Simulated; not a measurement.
**A trial form of La5N**

The calculation used DFT PBE, scalar-relativistic, plane waves, PAW. Cutoff 420 eV, Gaussian smearing, Γ-centred meshes. Cell and atoms relax first on a coarse mesh, the cell is then made exact in the group found at 0.06 to 0.08 Å, and last on a converged mesh; the steps can't lower the symmetry of their start. No spin polarisation.

The guess for La5N was proposed by analogy with related compounds (R-3m, No. 166). Its size is a guess.

```cif
data_structure
_symmetry_space_group_name_H-M 'R-3m:H'
_symmetry_Int_Tables_number 166
_cell_length_a 3.6000
_cell_length_b 3.6000
_cell_length_c 42.0000
_cell_angle_alpha 90.000
_cell_angle_beta 90.000
_cell_angle_gamma 120.000
_cell_volume 471.39
loop_
_atom_site_label
_atom_site_type_symbol
_atom_site_symmetry_multiplicity
_atom_site_Wyckoff_symbol
_atom_site_fract_x
_atom_site_fract_y
_atom_site_fract_z
_atom_site_occupancy
La1 La 6 c 0.66667 0.33333 0.23333 1
La2 La 3 b 0.33333 0.66667 0.16667 1
La3 La 6 c 0.00000 0.00000 0.30000 1
N1 N 3 a 0.00000 0.00000 0.00000 1
```

The zero of energy is the elements' standard structures at the same level (N₂ as a molecule); no fitted shifts are applied.

Task: Which structure results?

Result: The symmetry stays R-3m (No. 166). The volume per atom grows by 20.9 %, from 26.2 to 31.7 Å³. The shortest distance goes from 2.51 Å (La–N) to 2.56 Å (La–N). The ratio c/a of the conventional cell changes by a factor of 1.11. Conventional cell: a = 3.705 Å, c = 47.937 Å. La on a site of symmetry 3m is surrounded by 9 La at 3.67–3.70 Å and 3 La at 4.19 Å; La on a site of symmetry -3m has 12 La at 3.67–3.70 Å; La on a second site of symmetry 3m has 3 N at 2.56 Å, 9 La at 3.55–3.70 Å and 3 La at 4.19 Å; N is surrounded by 6 La at 2.56 Å.

```cif
data_structure
_symmetry_space_group_name_H-M 'P 1'
_symmetry_Int_Tables_number 1
_cell_length_a 16.1214
_cell_length_b 16.1214
_cell_length_c 16.1214
_cell_angle_alpha 13.197
_cell_angle_beta 13.197
_cell_angle_gamma 13.197
_cell_volume 189.95
loop_
_atom_site_label
_atom_site_type_symbol
_atom_site_fract_x
_atom_site_fract_y
_atom_site_fract_z
_atom_site_occupancy
La1 La 0.89542 0.89542 0.89542 1
La2 La 0.50000 0.50000 0.50000 1
La3 La 0.30384 0.30384 0.30384 1
La4 La 0.69616 0.69616 0.69616 1
La5 La 0.10458 0.10458 0.10458 1
N1 N 0.00000 0.00000 0.00000 1
```

Task: How does it come out in energy, and is it a metal?

Result: The formation energy is −0.42 eV/atom and the gap on the 12×12×12 mesh of the 6-atom cell is 0 eV (a metal).

The last run used Gaussian smearing of 0.10 eV. A structure relaxed within its symmetry needn't be a true minimum. Another cell of the same search, in P-3m1, lies 16 meV/atom lower, so this cell isn't the stable form at this level.

Time and hardware: 3 of the runs behind this (PBE cell relaxation; inputs of 6 to 12 atoms) took 93 s to 15 min of wall time each, on one thread of Intel Xeon Platinum 8259CL (Skylake/Cascade Lake). Launch command: `dft run input.yaml --threads 1 --pin off --max-ram 2560MiB --backend cpu --events-out ev --progress --plain --runs-dir out`. The hosts were shared, and the program was a development build.
